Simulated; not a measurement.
System: LiGdO2, 4 atoms in the cell.

These are results of PBE+U, plane waves, PAW datasets (generated hard set), not measurements.

Cutoff 700 eV; k-mesh 3×3×3 Γ-centred; Fermi–Dirac smearing of 0.15 eV; starting moments Gd1 7 μB; no spin–orbit coupling; U(eff) = 6 eV on Gd f (Dudarev, default projectors).

```xyz
4
Lattice="1.7211 -0.8890 5.1598 0.0149 1.9259 5.1820 -1.6016 -0.8372 5.1315" Properties=species:S:1:pos:R:3:forces:R:3 pbc="T T T" pressure_GPa=1.90
Gd   -0.2940    0.0639    3.5071   -0.0586   -0.0455    0.2634
Li   -0.3350    0.0830   11.3161    0.1219    0.1294   -0.4051
O    -0.2997    0.1359    7.1687    0.0301   -0.1511    2.5886
O    -0.3794    0.0102   -0.2261   -0.0933    0.0670   -2.4468
```

Forces are in eV/Å.

```json
{
  "Largest force": "2.593 eV/Å on O3",
  "Smearing term TS": "0.0 meV/atom",
  "Net moment": "7.00 μB",
  "Gap on the mesh": "2.31 eV",
  "Valence electrons": "43",
  "Irreducible k-points": "14",
  "CPU time": "roughly 23 core-seconds on a shared host"
}
```

The stress includes the program's correction for the finite plane-wave basis.

The k-mesh is coarse, so these values belong to this mesh and can lie far from the converged ones. A gap read on the mesh is an upper bound of this method's gap, since the mesh can miss a band edge. The cell is a model and need not be the structure known for this compound. Spin–orbit coupling is left out; with heavy elements it can shift the gap and split levels by tenths of an eV. With an open f shell the self-consistent state may not be the lowest one. Semilocal functionals give gaps that mostly lie well below measured ones.
